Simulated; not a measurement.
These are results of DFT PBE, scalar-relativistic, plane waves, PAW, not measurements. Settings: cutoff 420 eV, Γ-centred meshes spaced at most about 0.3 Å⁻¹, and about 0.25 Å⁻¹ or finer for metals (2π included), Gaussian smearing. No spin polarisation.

Each guess is relaxed in cell and atoms at zero pressure, on a coarse mesh first where it starts far from rest and then on a converged one. The steps can't lower the symmetry of the start, but it can rise. Energies are static (0 K, no zero-point motion).

Two unrelaxed guesses for Sn2SeS3:

A.

```
Sn Se S
1.0
    -2.90877    2.90877    4.64243
     2.90877   -2.90877    4.64243
     2.90877    2.90877   -4.64243
Sn Se S
2 1 3
Cartesian
  0.0000 2.9088 0.0000
  2.9088 0.0000 0.0000
  0.0000 0.0000 4.6424
  0.0000 0.0000 7.3214
  0.0000 0.0000 1.9635
  0.0000 0.0000 0.0000
```

B.

```
Sn Se S
1.0
     4.48134    0.00000    0.00000
    -2.24067    3.88095    0.00000
     0.00000    0.00000    7.50821
Sn Se S
2 1 3
Direct
  0.66667 0.33333 0.70070
  0.33333 0.66667 0.29930
  0.00000 0.00000 0.00000
  0.66667 0.33333 0.34622
  0.33333 0.66667 0.65378
  0.00000 0.00000 0.50000
```

Problem. Which guess leads to the lower structure, and by how much?

Solution. B ends lower, by 204 meV/atom. A: I4/mmm at 26.2 Å³/atom → I4/mmm at 27.0 Å³/atom; B: P-3m1 at 21.8 Å³/atom → P-3m1 at 22.4 Å³/atom. Counting S or Se atoms around Sn (for each partner element, those within 1.25 times its shortest distance or 1.15 times the sum of covalent radii, where it is the nearest in units of that sum or under 1.3), the end of A has Sn 4 and the end of B has Sn 6. The end of A holds S–S units of three or more atoms (shortest 2.35 Å); in the end of B the shortest S–S distance is 2.78 Å. End of A. Conventional cell: a = 5.776 Å, c = 9.716 Å. Around Sn lie 2 S at 2.89 Å and 2 Se at 2.89 Å; Se is surrounded by 2 S at 2.50 Å and 4 Sn at 2.89 Å; S on a site of symmetry 4mm has 1 S at 2.35 Å and 1 Se at 2.50 Å; 1 more site not described. End of B. Conventional cell: a = 4.135 Å, c = 9.094 Å. Sn has 3 S at 2.72 Å and 3 Se at 3.00 Å; around Se lie 6 Sn at 3.00 Å; S on a site of symmetry 3m has 3 Sn at 2.72 Å and 3 S at 2.78 Å; 1 more site not described.

Ends held by symmetry can be saddle points. Neither end is the lowest form computed: that has space group P-4m2 (No. 115) and lies 142 meV/atom below the better end. Some types were kept out of the candidates beforehand, so the set may lack a known form.
